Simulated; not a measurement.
Computed with an electronic-structure code, DFT PBE, scalar-relativistic, plane waves, PAW. Settings: cutoff 420 eV, Γ-centred meshes spaced at most about 0.3 Å⁻¹, and about 0.25 Å⁻¹ or finer for metals (2π included), Gaussian smearing. No spin polarisation.

These are static total energies at zero pressure.

Task: Order these relaxed structures of Zn4SnN by energy, lowest first, with the energy over the lowest of them.
A.

```cif
data_structure
_symmetry_space_group_name_H-M 'I4/mmm'
_symmetry_Int_Tables_number 139
_cell_length_a 7.1775
_cell_length_b 7.1775
_cell_length_c 4.8188
_cell_angle_alpha 90.000
_cell_angle_beta 90.000
_cell_angle_gamma 90.000
_cell_volume 248.25
loop_
_atom_site_label
_atom_site_type_symbol
_atom_site_symmetry_multiplicity
_atom_site_Wyckoff_symbol
_atom_site_fract_x
_atom_site_fract_y
_atom_site_fract_z
_atom_site_occupancy
Zn1 Zn 8 f 0.75000 0.75000 0.75000 1
Sn1 Sn 2 a 0.00000 0.00000 0.00000 1
N1 N 2 b 0.00000 0.00000 0.50000 1
```

B.

```cif
data_structure
_symmetry_space_group_name_H-M 'P6/mmm'
_symmetry_Int_Tables_number 191
_cell_length_a 4.2008
_cell_length_b 4.2008
_cell_length_c 6.6174
_cell_angle_alpha 90.000
_cell_angle_beta 90.000
_cell_angle_gamma 120.000
_cell_volume 101.13
loop_
_atom_site_label
_atom_site_type_symbol
_atom_site_symmetry_multiplicity
_atom_site_Wyckoff_symbol
_atom_site_fract_x
_atom_site_fract_y
_atom_site_fract_z
_atom_site_occupancy
Zn1 Zn 4 h 0.33333 0.66667 0.79922 1
Sn1 Sn 1 b 0.00000 0.00000 0.50000 1
N1 N 1 a 0.00000 0.00000 0.00000 1
```

C.

```cif
data_structure
_symmetry_space_group_name_H-M 'Cmmm'
_symmetry_Int_Tables_number 65
_cell_length_a 5.5361
_cell_length_b 12.3987
_cell_length_c 3.0097
_cell_angle_alpha 90.000
_cell_angle_beta 90.000
_cell_angle_gamma 90.000
_cell_volume 206.59
loop_
_atom_site_label
_atom_site_type_symbol
_atom_site_symmetry_multiplicity
_atom_site_Wyckoff_symbol
_atom_site_fract_x
_atom_site_fract_y
_atom_site_fract_z
_atom_site_occupancy
Zn1 Zn 4 i 0.50000 0.11168 0.00000 1
Zn2 Zn 4 f 0.75000 0.25000 0.50000 1
Sn1 Sn 2 a 0.00000 0.00000 0.00000 1
N1 N 2 c 0.50000 0.00000 0.50000 1
```

D.

```cif
data_structure
_symmetry_space_group_name_H-M 'F-43m'
_symmetry_Int_Tables_number 216
_cell_length_a 7.2704
_cell_length_b 7.2704
_cell_length_c 7.2704
_cell_angle_alpha 90.000
_cell_angle_beta 90.000
_cell_angle_gamma 90.000
_cell_volume 384.31
loop_
_atom_site_label
_atom_site_type_symbol
_atom_site_symmetry_multiplicity
_atom_site_Wyckoff_symbol
_atom_site_fract_x
_atom_site_fract_y
_atom_site_fract_z
_atom_site_occupancy
Zn1 Zn 16 e 0.37575 0.12425 0.87575 1
Sn1 Sn 4 a 0.00000 0.00000 0.00000 1
N1 N 4 c 0.25000 0.25000 0.25000 1
```

Result: C (0 meV/atom), B (337 meV/atom), A (364 meV/atom), D (388 meV/atom). Forms: C Cmmm; B P6/mmm; A I4/mmm; D F-43m. All come from invented guesses. The lowest form computed isn't among them: it has space group P4/mmm (No. 123), 17.4 Å³/atom and lies 6 meV/atom below the best shown. Even the lowest of the cells shown lies +0.39 eV/atom against the elements.

The k mesh leaves some 4 meV/atom of noise in the energy of each metallic cell. Cells relaxed within their symmetry can be saddle points. Some candidate types were left out of the draw beforehand, so a known form may be missing.
